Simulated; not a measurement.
ZrBeAs: reading a single point

```
As Zr Be
1.0
     3.97402   -0.02499    0.03665
    -0.02499    3.92139   -0.02451
     0.06079   -0.04066    6.64978
As Zr Be
2 2 2
Direct
  0.00582 0.50571 0.77554
  0.49180 0.99240 0.23183
  0.98249 0.49813 0.36624
  0.50473 0.97088 0.63107
  0.04026 0.00538 0.00614
  0.46563 0.54644 0.02034
```

Single point with r2SCAN, no spin polarisation. Cutoff 500 eV, PAW datasets, 5×5×3 (shifted by 0.5, 0.5, 0.5 steps) k mesh, fermi-dirac filling (width 0.142 eV).

What happens at the Fermi level?

It is a metal, with about 5.9 states/eV a cell as the mean within 0.25 eV of the Fermi level, mostly Zr d (63 %).

Where is the largest force?

The largest is on Zr4: 1.71 eV/Å, components (0.09, 0.14, 1.70). It makes 173° with the line to a nearest neighbour, As2 at 2.66 Å, pointing away from it.

Is it stable against the elements?

-0.30 eV an atom against the elements' usual phases (free molecules for gases, crystals otherwise, with no correction for O₂ or N₂), so it is bound against them; other compounds may still compete. Relaxing would lower it.

Is the cell too large or too small?

The pressure is -8.7 GPa (compression positive), so with the atoms held at these fractions the cell would first shrink; the forces are large, so a full relaxation may end otherwise. The principal stresses -13.3, -13.3, 0.5 GPa differ, so its shape would change too.

Origin: a known structure type with other elements, at an estimated volume, so it need not be a known compound. Caveats: many states at the Fermi level without spin polarisation, so a magnetic state may lie lower; the k mesh is coarse if the cell is a metal; atoms or cell far from equilibrium.

The run behind this (6 atoms in its input) took 1.7 min on one thread (processor not recorded). The program was a development build.
